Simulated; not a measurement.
All numbers below come from DFT PBE, scalar-relativistic, plane waves, PAW. All cells share a 420 eV cutoff and Γ-centred k meshes spaced about 0.3 Å⁻¹ or finer (0.25 for metals, 2π included). Collinear spin where magnetic atoms keep a moment.

Temperature and zero-point effects are left out.

Compare these two cells of Re₂Cl₃, each relaxed at this level.

A. (no moments)

```
Re Cl
1.0
     4.76577    0.00000    0.00000
    -2.38288    4.12728    0.00000
     0.00000    0.00000    4.65587
Re Cl
2 3
Direct
  0.33333 0.66667 0.00000
  0.66667 0.33333 0.00000
  0.00000 0.00000 0.00000
  0.33333 0.66667 0.50000
  0.66667 0.33333 0.50000
```

B. (opposed, unequal moments up to 1.4 μB)

```
Re Cl
1.0
     4.53977    0.00000    0.00000
     0.00000    4.53977    0.00000
     0.00000    0.00000    8.64217
Re Cl
2 3
Direct
  0.00000 0.00000 0.87845
  0.00000 0.00000 0.62074
  0.50000 0.00000 0.53492
  0.00000 0.50000 0.53492
  0.00000 0.00000 0.14443
```

Question: Which would you expect to be lower, and how large is the difference?

Answer: A is lower, by 105 meV/atom. A has space group P6/mmm (No. 191), 18.3 Å³/atom and no gap on its mesh; B has space group P4mm (No. 99), 35.6 Å³/atom and no gap. Counting Cl atoms around Re (those within 1.25 times the shortest such distance or 1.15 times the sum of covalent radii; a plus sign parts nearer from farther groups; a slash parts the counts of unlike sites), A has Re 2+3 and B has Re 1/4. Their magnetic states differ too. Even the lower one lies +0.47 eV/atom against the reference forms of the elements (uncorrected), so neither is stable at this level. Both come from trial cells of a structure search.

No dispersion correction is applied, so the spacing and binding between layers, chains or molecules are poorly described (P4mm), and this can change margins and order among such cells. Spin–orbit coupling, which can matter for Re, is left out. In P6/mmm an odd number of electrons in the primitive cell allows no gap without spin; a larger cell or a magnetic state could open one. Another magnetic order may lie lower. Trial moments fell under 0.15 μB along the way in P6/mmm; another start might hold them. With atoms moved at random, A came back. B had no clear such test and can be a saddle point.

Wall times, where recorded: PBE cell relaxation (3 runs, 5 atoms), 39 s to 9.3 min each on one thread; PBE phonon run, 5.5 min on 3 threads. They ran on Intel Xeon at 2.5 GHz (Skylake/Cascade Lake). Launch command of the longest: `dft run input.yaml --threads 1 --pin off --max-ram 2560MiB --backend cpu --events-out ev --progress --plain --runs-dir out`. The times give a sense of scale, and aren't a controlled comparison. The hosts were shared with other jobs. The program was a development build.
